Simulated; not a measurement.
All cells below were computed with PBE (plane-wave PAW, no spin polarisation, atoms fixed as given).

Problem. Which of them gave these results: gap on the mesh 1.37 eV, pressure 1.7 GPa, largest force 0.11 eV/Å, largest positive Bader charge +2.21 e?
A.
Nb (420 eV, 11×11×11 mesh on the cell that ran, as a rule the primitive one, gaussian 0.0261 eV)
```cif
data_structure
_symmetry_space_group_name_H-M 'I4/mmm'
_symmetry_Int_Tables_number 139
_cell_length_a 3.4595
_cell_length_b 3.4595
_cell_length_c 2.8540
_cell_angle_alpha 90.000
_cell_angle_beta 90.000
_cell_angle_gamma 90.000
_cell_volume 34.16
loop_
_atom_site_label
_atom_site_type_symbol
_atom_site_symmetry_multiplicity
_atom_site_Wyckoff_symbol
_atom_site_fract_x
_atom_site_fract_y
_atom_site_fract_z
_atom_site_occupancy
Nb1 Nb 2 a 0.00000 0.00000 0.00000 1
```
B.
LuBi2ClO4 (420 eV, 7×7×3 mesh on the cell that ran, as a rule the primitive one, fermi-dirac 0.1 eV)
Space group P4/mmm (No. 123). a = 3.848 Å, b = 3.848 Å, c = 8.904 Å, α = 90.00°, β = 90.00°, γ = 90.00°
| atom | site | symmetry | x | y | z |
| --- | --- | --- | --- | --- | --- |
| Cl | 1b | 4/mmm | 0.0000 | 0.0000 | 0.5000 |
| Bi | 2h | 4mm | 0.5000 | 0.5000 | 0.7194 |
| O | 4i | 2mm. | 0.5000 | 0.0000 | 0.8470 |
| Lu | 1a | 4/mmm | 0.0000 | 0.0000 | 0.0000 |
C.
PdAu (420 eV, 10×10×6 mesh on the cell that ran, as a rule the primitive one, fermi-dirac 0.1 eV)
```cif
data_structure
_symmetry_space_group_name_H-M 'P4/mmm'
_symmetry_Int_Tables_number 123
_cell_length_a 3.4973
_cell_length_b 3.4973
_cell_length_c 6.0620
_cell_angle_alpha 90.000
_cell_angle_beta 90.000
_cell_angle_gamma 90.000
_cell_volume 74.15
loop_
_atom_site_label
_atom_site_type_symbol
_atom_site_symmetry_multiplicity
_atom_site_Wyckoff_symbol
_atom_site_fract_x
_atom_site_fract_y
_atom_site_fract_z
_atom_site_occupancy
Pd1 Pd 1 a 0.00000 0.00000 0.00000 1
Au1 Au 1 d 0.50000 0.50000 0.50000 1
```

Solution. B. The others gave Nb: no gap, 14.7 GPa; PdAu: no gap, -10.6 GPa.

Origins: Nb, a known structure type with other elements, at an estimated volume; PdAu, a known structure type with other elements, at an estimated volume; LuBi2ClO4, a known structure type with other elements, at an estimated volume. Caveats for one or more cells: many states at the Fermi level without spin polarisation, so a magnetic state may lie lower; no spin-orbit coupling, which can shift this gap by tenths of an eV.

Time and hardware: 3 timed runs behind this took 5.8 to 59 s of wall time each, on one thread (processor not recorded). The program was a development build.
